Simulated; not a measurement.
## Two states of Co3Sn2S2

```
CELL_PARAMETERS angstrom
2.81375 4.80871 -0.12267
-2.73274 4.76194 -0.05179
-0.08490 -3.27248 4.42523
ATOMIC_POSITIONS crystal
Co 0.99507 0.02028 0.50806
S 0.51947 0.98747 0.49590
Co 0.05058 0.51035 0.57731
S 0.28663 0.27593 0.82560
Co 0.71406 0.68254 0.12560
Sn 0.46737 0.48806 0.48805
Sn 0.99332 0.00881 0.99564
```

Single point with PBE, with U_eff = 1.21 eV on Co d (all-electron-ortho-atomic projectors). Cutoff 420 eV, PAW datasets, 4×4×4 (shifted by 0, 0.5, 0 steps) k mesh, fermi-dirac filling (width 0.1 eV). The cell carries a charge of -2 e on a uniform background.

State A: no moments (no spin polarisation). State B: Co1 up, Co5 up (collinear spin).

Question: Compare the two self-consistent states.

Answer: State B is lower by 36.8 meV an atom at zero smearing; in free energy at this smearing B lies -31.5 meV an atom from A.

```csv
state,free energy (meV/atom),largest moment in a small sphere (μB),net moment (μB/cell),gap on mesh (eV),pressure (GPa),largest force (eV/Å)
A,31.5,0.00,0.00,metal,n/a,5.62
B,0.0,1.30,2.04,metal,n/a,5.71
```

Origin: a cell with a point defect, so it need not be a known compound. Caveats: another magnetic order, which this cell may not hold, can open a gap; the k mesh is coarse if the cell is a metal; atoms or cell far from equilibrium; charged cell with a uniform background; odd electron count without spin polarisation, so a magnetic state may lie lower.

Cost: of two timed runs behind this (inputs of 7 atoms), the shorter took 38 s of wall time and the longer 2 min, on one thread (processor not recorded). The program was a development build.
